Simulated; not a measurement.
Level of theory: DFT PBE, scalar-relativistic, plane waves, PAW. Several structures of SrIn₂Te₂S₂ from a search were relaxed, and the powder pattern of one of them was computed from 10° to 70° in 2θ (λ = 1.5406 Å).

Cu Kα1 powder pattern (kinematic, no thermal factors).
| 2θ (°) | relative intensity |
| --- | --- |
| 16.40 | 35 |
| 26.57 | 3 |
| 28.83 | 48 |
| 29.52 | 100 |
| 33.14 | 17 |
| 33.95 | 24 |
| 39.43 | 7 |
| 41.74 | 35 |
| 42.24 | 37 |
| 44.49 | 4 |
| 44.97 | 27 |
| 45.60 | 11 |
| 50.60 | 1 |
| 51.95 | 9 |
| 54.30 | 4 |
| 54.71 | 15 |
| 55.32 | 12 |
| 59.15 | 4 |
| 60.89 | 11 |
| 61.27 | 12 |
| 62.01 | 3 |
| 63.02 | 1 |
| 63.90 | 4 |
| 69.10 | 8 |
| 69.46 | 16 |

Question: Which structure gives it?
A.

```cif
data_structure
_symmetry_space_group_name_H-M 'I4/mmm'
_symmetry_Int_Tables_number 139
_cell_length_a 6.0467
_cell_length_b 6.0467
_cell_length_c 10.8033
_cell_angle_alpha 90.000
_cell_angle_beta 90.000
_cell_angle_gamma 90.000
_cell_volume 395.00
loop_
_atom_site_label
_atom_site_type_symbol
_atom_site_symmetry_multiplicity
_atom_site_Wyckoff_symbol
_atom_site_fract_x
_atom_site_fract_y
_atom_site_fract_z
_atom_site_occupancy
Sr1 Sr 2 a 0.00000 0.00000 0.00000 1
In1 In 4 d 0.50000 0.00000 0.25000 1
Te1 Te 4 e 0.00000 0.00000 0.30640 1
S1 S 4 c 0.00000 0.50000 0.00000 1
```

B.

```cif
data_structure
_symmetry_space_group_name_H-M 'Amm2'
_symmetry_Int_Tables_number 38
_cell_length_a 5.0718
_cell_length_b 7.2673
_cell_length_c 11.2294
_cell_angle_alpha 90.000
_cell_angle_beta 90.000
_cell_angle_gamma 90.000
_cell_volume 413.90
loop_
_atom_site_label
_atom_site_type_symbol
_atom_site_symmetry_multiplicity
_atom_site_Wyckoff_symbol
_atom_site_fract_x
_atom_site_fract_y
_atom_site_fract_z
_atom_site_occupancy
Sr1 Sr 2 a 0.00000 0.50000 0.29119 1
In1 In 2 a 0.00000 0.50000 0.65957 1
In2 In 2 b 0.50000 0.50000 0.88346 1
Te1 Te 2 a 0.00000 0.50000 0.00199 1
Te2 Te 2 b 0.50000 0.50000 0.48971 1
S1 S 4 e 0.50000 0.73419 0.24137 1
```

C.

```cif
data_structure
_symmetry_space_group_name_H-M 'C2'
_symmetry_Int_Tables_number 5
_cell_length_a 12.6365
_cell_length_b 6.0113
_cell_length_c 6.9528
_cell_angle_alpha 90.000
_cell_angle_beta 116.533
_cell_angle_gamma 90.000
_cell_volume 472.52
loop_
_atom_site_label
_atom_site_type_symbol
_atom_site_symmetry_multiplicity
_atom_site_Wyckoff_symbol
_atom_site_fract_x
_atom_site_fract_y
_atom_site_fract_z
_atom_site_occupancy
Sr1 Sr 2 a 0.00000 0.98503 0.00000 1
In1 In 4 c 0.14231 0.55086 0.49836 1
Te1 Te 4 c 0.41176 0.98643 0.14805 1
S1 S 4 c 0.34121 0.47037 0.53195 1
```

Answer: A. Its strongest line, at 2θ = 29.52°, has d = λ/(2 sin θ) = 3.023 Å and is the (2 0 0) reflection of the conventional I4/mmm cell with a = 6.047 Å, c = 10.803 Å. The others have their strongest lines at 16.7° (C2); 32.1° (Amm2). In energy it lies 188 meV/atom above the lowest of those shown.

These are computed cells and needn't be stable.

Time and hardware: 3 of the runs behind this (PBE cell relaxation; inputs of 7 atoms) needed 1.8 to 7 min of wall time each, on one thread of Arm Neoverse V2. Launch command: `dft run input.yaml --threads 1 --pin off --max-ram 2560MiB --backend cpu --events-out ev --progress --plain --runs-dir out`. The hosts were shared, and the program was a development build.
